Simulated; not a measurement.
Computed with an electronic-structure code, DFT PBE, scalar-relativistic, plane waves, PAW. All cells share a 420 eV cutoff and Γ-centred k meshes spaced at most about 0.3 Å⁻¹ (2π included). No spin polarisation.

All energies are static (0 K, no zero-point motion).

Two relaxed structures of Be3CdTe4:

A.

```cif
data_structure
_symmetry_space_group_name_H-M 'I-42m'
_symmetry_Int_Tables_number 121
_cell_length_a 5.9189
_cell_length_b 5.9189
_cell_length_c 11.7074
_cell_angle_alpha 90.000
_cell_angle_beta 90.000
_cell_angle_gamma 90.000
_cell_volume 410.15
loop_
_atom_site_label
_atom_site_type_symbol
_atom_site_symmetry_multiplicity
_atom_site_Wyckoff_symbol
_atom_site_fract_x
_atom_site_fract_y
_atom_site_fract_z
_atom_site_occupancy
Be1 Be 2 b 0.50000 0.50000 0.00000 1
Be2 Be 4 d 0.00000 0.50000 0.25000 1
Cd1 Cd 2 a 0.00000 0.00000 0.00000 1
Te1 Te 8 i 0.27498 0.27498 0.13505 1
```

B.

```cif
data_structure
_symmetry_space_group_name_H-M 'P-4m2'
_symmetry_Int_Tables_number 115
_cell_length_a 4.1264
_cell_length_b 4.1264
_cell_length_c 12.0707
_cell_angle_alpha 90.000
_cell_angle_beta 90.000
_cell_angle_gamma 90.000
_cell_volume 205.53
loop_
_atom_site_label
_atom_site_type_symbol
_atom_site_symmetry_multiplicity
_atom_site_Wyckoff_symbol
_atom_site_fract_x
_atom_site_fract_y
_atom_site_fract_z
_atom_site_occupancy
Be1 Be 1 d 0.00000 0.00000 0.50000 1
Be2 Be 2 f 0.50000 0.50000 0.72981 1
Cd1 Cd 1 a 0.00000 0.00000 0.00000 1
Te1 Te 2 g 0.00000 0.50000 0.61459 1
Te2 Te 2 g 0.50000 0.00000 0.84183 1
```

Problem. Which form is favoured at zero pressure, and by what margin per atom?

Solution. They are level within the accuracy (2 meV/atom apart, with A the lower in these runs). A has Be and Cd ordered on zinc blende sites, space group I-42m (No. 121), 25.6 Å³/atom and a gap of 2.06 eV on its mesh; B has Be and Cd ordered on zinc blende sites, space group P-4m2 (No. 115), 25.7 Å³/atom and a gap of 1.80 eV. Counting Te atoms around Be and Cd (those within 1.25 times the shortest such distance or 1.15 times the sum of covalent radii), A and B both have Be 4, Cd 4. Both come from invented guesses. The lowest form computed isn't among them: it has Be and Cd ordered on wurtzite sites, space group Pmn2_1 (No. 31), 25.6 Å³/atom and lies 8 meV/atom below the best shown.

These runs have no spin–orbit coupling, which can matter for Te. Kohn–Sham gaps at this level usually fall short of measured ones. The missing spin–orbit coupling can work the other way here. Cells relaxed within their symmetry can be saddle points. Some candidate types were left out of the draw beforehand, so a known form may be missing.
